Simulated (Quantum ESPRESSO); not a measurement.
# AlN (F-43m): zone-centre phonons, part 2 of 4

Which modes does AlN (F-43m) have at the zone centre?

Quantum ESPRESSO 7.5; DFT LDA, scalar-relativistic, plane waves, GBRV ultrasoft pseudopotentials.

So far. Step 2 (A first look): A gap of 3.2 eV opens on this mesh, so the crystal is taken as an insulator; the start stands at -2.8 GPa. Step 4 (Self-consistent run for the response): The cell stands at -0.12 GPa, close enough for phonons.

**5. Zone-centre response**

At q = 0 one unit cell holds all displacements; symmetry groups them into irreducible representations that are solved one by one. The response to a field gives ε∞ and the Born charges, which polar modes need.

Input file ph.in:

```
phonons
&INPUTPH
  prefix = 'x'
  outdir = './tmp'
  fildyn = 'g.dyn'
  tr2_ph = 1.0d-18
  epsil  = .true.
/
0.000000000000 0.000000000000 0.000000000000
```

The run is started by

```
OMP_NUM_THREADS=1 mpirun -n 4 ph.x -nk 4 -in ph.in > ph.out
```

Output:

```text
[banners, grids, parts of the stress and lines that vanish by symmetry left out]
[banner, memory and clock lines left out]
Program PHONON v.7.5

     ./tmp/x.save/

     IMPORTANT: XC functional enforced from input :
     Exchange-correlation= PZ
                           (   1   1   0   0   0   0   0)
     Any further DFT definition will be discarded
     Please, verify this is what you really want

     G-vector sticks info

     Reading collected, re-writing distributed wavefunctions in ./tmp/

     Number and degeneracy of irreps per q-point
       N         xq(1)         xq(2)         xq(3)   N irreps
       1   0.000000000   0.000000000   0.000000000       2
        3   3

     Calculation of q =    0.0000000   0.0000000   0.0000000

     phonons

     bravais-lattice index     =            2
     lattice parameter (alat)  =       8.2176  a.u.
     unit-cell volume          =     138.7308 (a.u.)^3
     number of atoms/cell      =            2
     number of atomic types    =            2
     kinetic-energy cut-off    =      55.0000  Ry
     charge density cut-off    =     440.0000  Ry
     convergence threshold     =      1.0E-18
     beta                      =       0.7000
     number of iterations used =            4
     Exchange-correlation= PZ
                           (   1   1   0   0   0   0   0)

     celldm(1)=    8.21759  celldm(2)=    0.00000  celldm(3)=    0.00000
     celldm(4)=    0.00000  celldm(5)=    0.00000  celldm(6)=    0.00000

     crystal axes: (cart. coord. in units of alat)
               a(1) = ( -0.5000  0.0000  0.5000 )
               a(2) = (  0.0000  0.5000  0.5000 )
               a(3) = ( -0.5000  0.5000  0.0000 )

     reciprocal axes: (cart. coord. in units 2 pi/alat)
               b(1) = ( -1.0000 -1.0000  1.0000 )
               b(2) = (  1.0000  1.0000  1.0000 )
               b(3) = ( -1.0000  1.0000 -1.0000 )

     Atoms inside the unit cell:

     Cartesian axes

     site n.  atom      mass           positions (alat units)
        1  Al     26.9815   tau(    1) = (    0.00000    0.00000    0.00000  )
        2  N      14.0070   tau(    2) = (   -0.75000    0.75000    0.75000  )

     Computing dynamical matrix for
                    q = (   0.0000000   0.0000000   0.0000000 )

     25 Sym.Ops. (with q -> -q+G )

     G cutoff =  752.6299  (  21595 G-vectors)     FFT grid: ( 40, 40, 40)
     G cutoff =  376.3149  (   7727 G-vectors)  smooth grid: ( 27, 27, 27)
     number of k points=    29
                       cart. coord. in units 2pi/alat
        k(    1) = (   0.0000000   0.0000000   0.0000000), wk =   0.0039062
        k(    2) = (  -0.1250000   0.1250000  -0.1250000), wk =   0.0312500
        k(    3) = (  -0.2500000   0.2500000  -0.2500000), wk =   0.0312500
        [... further k-points left out ...]

     PseudoPot. # 1 for Al read from file:
     ./pseudo/Al.upf
     Pseudo is Ultrasoft + core correction, Zval =  3.0
     Using radial grid of  893 points,  3 beta functions with:
                l(1) =   0
                l(2) =   1
                l(3) =   2
     Q(r) pseudized with  8 coefficients,  rinner =    0.900   0.900   0.900
                                                       0.900   0.900

     PseudoPot. # 2 for N  read from file:
     ./pseudo/N.upf
     Pseudo is Ultrasoft + core correction, Zval =  5.0
     Using radial grid of  729 points,  4 beta functions with:
                l(1) =   0
                l(2) =   0
                l(3) =   1
                l(4) =   1
     Q(r) pseudized with  8 coefficients,  rinner =    0.900   0.900   0.900

     Mode symmetry, T_d (-43m)  point group:

     Electric field:
     Dielectric constant
     Born effective charges as d Force / d E

     Atomic displacements:
     There are    2 irreducible representations

     Representation     1      3 modes -  To be done

     Representation     2      3 modes -  To be done

     Alpha used in Ewald sum =   2.8000

     Electric Fields Calculation

      iter #   1   av.it.:   5.2
      thresh= 1.000E-02 alpha_mix =  0.700 |ddv_scf|^2 =  1.895E-08

      iter #   2   av.it.:   9.7
      thresh= 1.377E-05 alpha_mix =  0.700 |ddv_scf|^2 =  1.601E-10

      iter #   3   av.it.:   9.9
      thresh= 1.265E-06 alpha_mix =  0.700 |ddv_scf|^2 =  1.089E-11

      iter #   4   av.it.:  10.0
      thresh= 3.300E-07 alpha_mix =  0.700 |ddv_scf|^2 =  8.843E-14

      iter #   5   av.it.:   9.2
      thresh= 2.974E-08 alpha_mix =  0.700 |ddv_scf|^2 =  1.664E-16

      iter #   6   av.it.:   9.9
      thresh= 1.290E-09 alpha_mix =  0.700 |ddv_scf|^2 =  7.752E-19

     End of electric fields calculation

          Dielectric constant in cartesian axis

          (       4.573512605       0.000000000      -0.000000000 )
          (       0.000000000       4.573512605       0.000000000 )
          (       0.000000000       0.000000000       4.573512605 )

          Effective charges (d Force / dE) in cartesian axis without acoustic sum rule applied (asr)

           atom    1  Al    Mean Z*:        2.54318
      Ex  (        2.54318        0.00000        0.00000 )
      Ey  (        0.00000        2.54318       -0.00000 )
      Ez  (        0.00000        0.00000        2.54318 )
           atom    2  N     Mean Z*:       -2.54801
      Ex  (       -2.54801       -0.00000       -0.00000 )
      Ey  (        0.00000       -2.54801        0.00000 )
      Ez  (       -0.00000        0.00000       -2.54801 )

          Effective charges Sum: Mean:       -0.00482
             -0.00482        0.00000       -0.00000
             -0.00000       -0.00482        0.00000
             -0.00000        0.00000       -0.00482

          Effective charges (d Force / dE) in cartesian axis with asr applied:
           atom    1  Al    Mean Z*:        2.54559
      E*x (        2.54559        0.00000        0.00000 )
      E*y (        0.00000        2.54559       -0.00000 )
      E*z (        0.00000       -0.00000        2.54559 )
           atom    2  N     Mean Z*:       -2.54559
      E*x (       -2.54559       -0.00000       -0.00000 )
      E*y (       -0.00000       -2.54559        0.00000 )
      E*z (       -0.00000        0.00000       -2.54559 )

     Representation #   1 modes #   1   2   3

     Self-consistent Calculation

      iter #   1   av.it.:   6.0
      thresh= 1.000E-02 alpha_mix =  0.700 |ddv_scf|^2 =  4.252E-07

      iter #   2   av.it.:  10.1
      thresh= 6.520E-05 alpha_mix =  0.700 |ddv_scf|^2 =  3.126E-09

      iter #   3   av.it.:  10.0
      thresh= 5.591E-06 alpha_mix =  0.700 |ddv_scf|^2 =  7.913E-12

      iter #   4   av.it.:  10.2
      thresh= 2.813E-07 alpha_mix =  0.700 |ddv_scf|^2 =  5.567E-14

      iter #   5   av.it.:   9.7
      thresh= 2.359E-08 alpha_mix =  0.700 |ddv_scf|^2 =  3.691E-16

      iter #   6   av.it.:  10.0
      thresh= 1.921E-09 alpha_mix =  0.700 |ddv_scf|^2 =  5.679E-18

      iter #   7   av.it.:   9.9
      thresh= 2.383E-10 alpha_mix =  0.700 |ddv_scf|^2 =  3.707E-20

     End of self-consistent calculation

     Convergence has been achieved

     Representation #   2 modes #   4   5   6

     Self-consistent Calculation

      iter #   1   av.it.:   4.7
      thresh= 1.000E-02 alpha_mix =  0.700 |ddv_scf|^2 =  1.380E-08

      iter #   2   av.it.:   9.7
      thresh= 1.175E-05 alpha_mix =  0.700 |ddv_scf|^2 =  9.945E-10

      iter #   3   av.it.:   9.6
      thresh= 3.154E-06 alpha_mix =  0.700 |ddv_scf|^2 =  2.129E-12

      iter #   4   av.it.:   9.9
      thresh= 1.459E-07 alpha_mix =  0.700 |ddv_scf|^2 =  6.960E-14

      iter #   5   av.it.:  10.3
      thresh= 2.638E-08 alpha_mix =  0.700 |ddv_scf|^2 =  3.484E-16

      iter #   6   av.it.:  10.2
      thresh= 1.866E-09 alpha_mix =  0.700 |ddv_scf|^2 =  4.371E-18

      iter #   7   av.it.:  10.1
      thresh= 2.091E-10 alpha_mix =  0.700 |ddv_scf|^2 =  1.255E-19

     End of self-consistent calculation

     Convergence has been achieved

     Number of q in the star =    1
     List of q in the star:
          1   0.000000000   0.000000000   0.000000000

          Dielectric constant in cartesian axis

          (       4.573512605       0.000000000      -0.000000000 )
          (       0.000000000       4.573512605       0.000000000 )
          (       0.000000000       0.000000000       4.573512605 )

          Effective charges (d Force / dE) in cartesian axis without acoustic sum rule applied (asr)

           atom    1  Al    Mean Z*:        2.54318
      Ex  (        2.54318        0.00000        0.00000 )
      Ey  (        0.00000        2.54318       -0.00000 )
      Ez  (        0.00000        0.00000        2.54318 )
           atom    2  N     Mean Z*:       -2.54801
      Ex  (       -2.54801       -0.00000       -0.00000 )
      Ey  (        0.00000       -2.54801        0.00000 )
      Ez  (       -0.00000        0.00000       -2.54801 )

          Effective charges Sum: Mean:       -0.00482
             -0.00482        0.00000       -0.00000
             -0.00000       -0.00482        0.00000
             -0.00000        0.00000       -0.00482

          Effective charges (d Force / dE) in cartesian axis with asr applied:
           atom    1  Al    Mean Z*:        2.54559
      E*x (        2.54559        0.00000        0.00000 )
      E*y (        0.00000        2.54559       -0.00000 )
      E*z (        0.00000       -0.00000        2.54559 )
           atom    2  N     Mean Z*:       -2.54559
      E*x (       -2.54559       -0.00000       -0.00000 )
      E*y (       -0.00000       -2.54559        0.00000 )
      E*z (       -0.00000        0.00000       -2.54559 )

     Diagonalizing the dynamical matrix

     q = (    0.000000000   0.000000000   0.000000000 )

 **************************************************************************
     freq (    1) =      -0.259437 [THz] =      -8.653896 [cm-1]
     freq (    2) =      -0.259437 [THz] =      -8.653896 [cm-1]
     freq (    3) =      -0.259437 [THz] =      -8.653896 [cm-1]
     freq (    4) =      20.009372 [THz] =     667.440794 [cm-1]
     freq (    5) =      20.009372 [THz] =     667.440794 [cm-1]
     freq (    6) =      20.009372 [THz] =     667.440794 [cm-1]
 **************************************************************************

     Mode symmetry, T_d (-43m)  point group:

     freq (   1-   3) =         -8.7  [cm-1]   --> T_2  G_15 P_4   I+R
     freq (   4-   6) =        667.4  [cm-1]   --> T_2  G_15 P_4   I+R
```

Run time: 15 s. Hardware: 4 MPI ranks of Intel Xeon at 2.60GHz (Ice Lake), shared host; 58 s of CPU time.

This step gave:

| Quantity | Value |
| --- | --- |
| miss of the charge sum rule | 0.004830 e |
| largest acoustic frequency at the zone centre before the sum rule | -8.65 cm⁻¹ |
| highest optical zone-centre mode (no LO-TO term) | 667.4 cm⁻¹ |
| lowest optical zone-centre mode | 667.4 cm⁻¹ |
| mean high-frequency dielectric constant | 4.574 |
| largest Born charge in size (third of the trace) | 2.548 e |

Born charge (rows field, columns displacement), before the sum rule (e), principal values of the symmetric part by kind of site:

| atom | atoms with these values | low | middle | high | mean |
| --- | --- | --- | --- | --- | --- |
| Al1 | 1 | 2.54 | 2.54 | 2.54 | 2.54 |
| N2 | 1 | -2.55 | -2.55 | -2.55 | -2.55 |

In full for N2:

```
-2.55  0.00  0.00
 0.00 -2.55  0.00
 0.00  0.00 -2.55
```

High-frequency dielectric tensor:

```
4.57 0.00 0.00
0.00 4.57 0.00
0.00 0.00 4.57
```

The acoustic modes at Γ come out as far as 8.7 cm⁻¹ from zero, where they should vanish, a small numerical error; the Born charges miss their sum rule by 0.0048 e, which is good.

**6. Zone-centre analysis**

A rigid shift of the crystal must cost nothing, but grids and finite bases break this; the acoustic sum rule is imposed before the matrix is diagonalised again. With Born charges the intensities follow, and the static dielectric tensor.

Input file dynmat.in:

```
&INPUT
  fildyn = 'g.dyn'
  asr    = 'simple'
  fileig = 'dynmat.eig'
  lperm  = .true.
/
```

The run is started by

```
dynmat.x -in dynmat.in > dynmat.out
```

Output:

```text
[banner, memory and clock lines left out]
Program DYNMAT v.7.5

     Reading Dynamical Matrix from file g.dyn
     ...Force constants read
     ...epsilon and Z* read
     A direction for q was not specified:TO-LO splitting will be absent

     Polarizability (A^3 units)
     multiply by 0.456377 for Clausius-Mossotti correction
         5.846038    0.000000    0.000000
         0.000000    5.846038    0.000000
        -0.000000    0.000000    5.846038

     IR activities are in (D/A)^2/amu units

# mode   [cm-1]    [THz]      IR
    1     -0.00   -0.0000    0.0000
    2      0.00    0.0000    0.0000
    3      0.00    0.0000    0.0000
    4    667.50   20.0113   16.2143
    5    667.50   20.0113   16.2143
    6    667.50   20.0113   16.2143

Electronic dielectric permittivity tensor (relative, adimensional)
         4.573513    0.000000    0.000000
         0.000000    4.573513    0.000000
        -0.000000    0.000000    4.573513

 ... with zone-center polar mode contributions
         8.348943   -0.000000    0.000000
        -0.000000    8.348943   -0.000000
         0.000000   -0.000000    8.348943
```

Run time: 0.59 s. Hardware: 1 thread.

This step gave:

| Property | Result |
| --- | --- |
| highest optical zone-centre mode (no LO-TO term) | 667.5 cm⁻¹ |
| lowest optical zone-centre mode | 667.5 cm⁻¹ |
| mean static dielectric constant | 8.349 |

Unit eigenvectors of the mass-weighted matrix after the sum rule; no LO-TO term. Modes at Γ, with each element's share of the kinetic energy:

```
mode  frequency (cm⁻¹)  symmetry  Al %  N %
   1               0.0  acoustic    66   34
   2               0.0  acoustic    66   34
   3               0.0  acoustic    66   34
   4             667.5        T2    34   66
   5             667.5        T2    34   66
   6             667.5        T2    34   66
```

Displacements in mode 4 (667.5 cm⁻¹), the largest set to 1:
```
Al1  0.00  0.00 -0.52
N2   0.00  0.00  1.00
```

Degenerate modes summed, no LO-TO term. Infrared lines, with heights relative to the strongest:

```csv
position (cm⁻¹),lines merged,label,"IR intensity, relative"
668,3,T2,100
```

Static dielectric tensor (ions relaxed, fixed cell):

```
8.35 0.00 0.00
0.00 8.35 0.00
0.00 0.00 8.35
```

The rule moves no optical mode by more than 0.1 cm⁻¹.

**7. Modes along a direction of q (1 0 0)**

A longitudinal polar mode sets up a macroscopic field that stiffens it; the term hangs on the direction from which q goes to zero.

Input file dynmat.in:

```
&INPUT
  fildyn = 'g.dyn'
  asr    = 'simple'
  fileig = 'dynmat.eig'
  q(1)   = 1.0
  q(2)   = 0.0
  q(3)   = 0.0
/
```

The run is started by

```
dynmat.x -in dynmat.in > dynmat.out
```

Output:

```text
[banner, memory and clock lines left out]
Program DYNMAT v.7.5

     Reading Dynamical Matrix from file g.dyn
     ...Force constants read
     ...epsilon and Z* read

     Polarizability (A^3 units)
     multiply by 0.456377 for Clausius-Mossotti correction
         5.846038    0.000000    0.000000
         0.000000    5.846038    0.000000
        -0.000000    0.000000    5.846038

     IR activities are in (D/A)^2/amu units

# mode   [cm-1]    [THz]      IR
    1     -0.00   -0.0000    0.0000
    2      0.00    0.0000    0.0000
    3      0.00    0.0000    0.0000
    4    667.50   20.0113   16.2143
    5    667.50   20.0113   16.2143
    6    901.87   27.0374   16.2143
```

Run time: 0.59 s. Hardware: 1 thread.

Read from the output:

```
highest mode moved by the LO-TO term : 901.9 cm⁻¹
```

Zone-centre frequencies as printed; negative means imaginary. Modes:

| mode | frequency (cm⁻¹) |
| --- | --- |
| 1 | 0 |
| 2 | 0 |
| 3 | 0 |
| 4 | 667.5 |
| 5 | 667.5 |
| 6 | 901.9 |

The field moves one mode, from 668 to 902 cm⁻¹; the others stay.

**8. Ground state, volume × 0.94**

Bonds stiffen under compression, so frequencies follow the volume; the atoms are not relaxed anew.

Input file scf.in:

```
&CONTROL
  calculation = 'scf'
  prefix      = 'x'
  outdir      = './tmp'
  pseudo_dir  = './pseudo'
  tprnfor     = .true.
  tstress     = .true.
/
&SYSTEM
  ibrav       = 2
  celldm(1)   = 8.04983317
  nat         = 2
  ntyp        = 2
  ecutwfc     = 55.0
  ecutrho     = 440.0
  occupations = 'fixed'
  nbnd        = 6
/
&ELECTRONS
  conv_thr         = 1.0d-12
  mixing_beta      = 0.7
  electron_maxstep = 100
/
ATOMIC_SPECIES
 Al     26.9815  Al.upf
 N      14.0070  N.upf
ATOMIC_POSITIONS crystal
 Al     0.000000000   0.000000000   0.000000000
 N      0.750000000   0.750000000   0.750000000
K_POINTS automatic
 8 8 8 0 0 0
```

The run is started by

```
OMP_NUM_THREADS=1 mpirun -n 4 pw.x -nk 4 -in scf.in > scf.out
```

Output:

```text
[banners, grids, parts of the stress and lines that vanish by symmetry left out]
[banner, memory and clock lines left out]
Program PWSCF v.7.5

[...]
kinetic-energy cutoff     =      55.0000  Ry
     charge density cutoff     =     440.0000  Ry
     scf convergence threshold =      1.0E-12
[...]
Exchange-correlation= SLA  PZ   NOGX NOGC
                           (   1   1   0   0   0   0   0)
[...]
24 Sym. Ops. (no inversion) found
[...]
number of k points=    29
[...]
End of self-consistent calculation
[...]
highest occupied, lowest unoccupied level (ev):     7.4804   10.7282
!    total energy              =     -27.01641303 Ry
[...]
convergence has been achieved in  16 iterations
[...]
atom    1 type  1   force =    -0.00000000   -0.00000000    0.00000000
     atom    2 type  2   force =     0.00000000    0.00000000   -0.00000000
     Total force =     0.000000     Total SCF correction =     0.000000
[...]
total   stress  (Ry/bohr**3)                   (kbar)     P=      146.02
[...]
XML data file, charge density, pseudopotentials, collected wavefunctions
```

Run time: 2.8 s. Hardware: 4 MPI ranks.

Read from the output:

* volume per atom: 9.662 Å³
* pressure: 14.60 GPa
* gap on the k-mesh: 3.248 eV

[end of part 2 of 4]

[Host names and launcher messages were left out of these logs when they were recorded.]

[Logs are printed without paths, hosts, clocks, repeated set-up lines and the standing remarks that a program may print on its own settings, such as how far it seeks lower states.]

[Hosts, paths, dates, database ids (printed as entryN), source tags and the programs' standing remarks are cut or masked in the printed files.]
